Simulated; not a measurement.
Polymorphs of W3C2

Computed with DFT PBE, scalar-relativistic, plane waves, PAW. All cells share a 420 eV cutoff and Γ-centred k meshes spaced at most about 0.3 Å⁻¹ (about 0.25 or finer for metals, 2π included). No spin polarisation.

Formation energies are uncorrected and refer to the elements' standard structures at the same level.

These are static total energies at zero pressure. The comparison covers the computed candidates alone. For metals, differences of a few meV/atom aren't resolved. These runs have no spin–orbit coupling, which can matter for W. The reference form of C is held partly by dispersion forces, which this level lacks.

Invented guesses were relaxed alike, and ends that match in structure were merged. ΔE counts from the first row. Coordination counts C atoms around W (those within 1.25 times the shortest such distance or 1.15 times the sum of covalent radii, 1.27 where that leaves under three; a plus sign parts nearer from farther groups; the shortest distance is added where it exceeds 1.18 times the sum of covalent radii; a slash parts the counts of unlike sites). The ends were matched against large subsets of the Crystallography Open Database and the Materials Project, so a missing match doesn't prove that a structure is unreported.

```
#                                        reached from              type and space group  atoms  Å³/atom      coordination  ΔE (meV/atom)  gap on mesh (eV)  in databases
1                                corundum type (R-3c)     anti-corundum, R-3c (No. 167)     10     11.8               W 4              0              0.00      no match
2  a relaxed cell, shaken at random and relaxed again                     Immm (No. 71)      5     11.7               W 4              8              0.00      no match
3                              Si3Pt2 type (P6_3/mmc)                P6_3/mmc (No. 194)     10     11.6             W 3/6              8              0.00      no match
4                     A-type sesquioxide type (P-3m1)                   P-3m1 (No. 164)      5     11.7             W 3/6             65              0.00      no match
5                             tetradymite type (R-3m)  anti-tetradymite, R-3m (No. 166)      5     11.8             W 3/6             90              0.00      no match
6  a relaxed cell, shaken at random and relaxed again                       P-1 (No. 2)     10     13.7           W 1/3/6            824              0.00      no match
7                                         random cell                  P4/mmm (No. 123)      5     15.6               W 4           1303              0.00      no match
8                                  Li3Ga2 type (R-3m)                    R-3m (No. 166)      5     13.5           W 2/1+3           1386              0.00      no match
9                                         random cell                  P6/mmm (No. 191)      5     17.2  W 6/6 from 3.5 Å           2792              0.00      no match
```

The lowest: Space group R-3c (No. 167), trigonal, a = 5.171 Å, c = 15.345 Å. W has 4 C at 2.11–2.17 Å and 12 W at 2.92–3.09 Å; C has 6 W at 2.11–2.17 Å. Its energy over the elements is +0.08 eV/atom. A positive value: parting into the elements would lower its energy. An observed structure of this formula, if there is one, may be missing.

```cif
data_structure
_symmetry_space_group_name_H-M 'R-3c:H'
_symmetry_Int_Tables_number 167
_cell_length_a 5.1712
_cell_length_b 5.1712
_cell_length_c 15.3454
_cell_angle_alpha 90.000
_cell_angle_beta 90.000
_cell_angle_gamma 120.000
_cell_volume 355.38
loop_
_atom_site_label
_atom_site_type_symbol
_atom_site_symmetry_multiplicity
_atom_site_Wyckoff_symbol
_atom_site_fract_x
_atom_site_fract_y
_atom_site_fract_z
_atom_site_occupancy
W1 W 18 e 0.32632 0.00000 0.25000 1
C1 C 12 c 0.33333 0.66667 0.00557 1
```

The second: Space group Immm (No. 71), orthorhombic, a = 3.005 Å, b = 4.328 Å, c = 8.986 Å. W on a site of symmetry mmm is surrounded by 4 C at 2.16 Å and 12 W at 2.98–3.10 Å; around W on a site of symmetry mm2 lie 4 C at 2.16–2.17 Å, 1 W at 2.78 Å and 11 W at 2.98–3.14 Å; C is surrounded by 6 W at 2.16–2.17 Å. Counting C atoms around W, the first and the second both have W 4. Shaken at random and relaxed again, row 3 came back. Shaken at random and relaxed again, row 7 falls into row 2, 1.29 eV/atom lower, so it is a saddle point or a shallow minimum. Shaken at random and relaxed again, row 9 falls into row 6, 1.97 eV/atom lower, so it is a saddle point or a shallow minimum. Cells without such a test can be saddle points. Some types were kept out of the candidates beforehand, so the set may lack a known form.
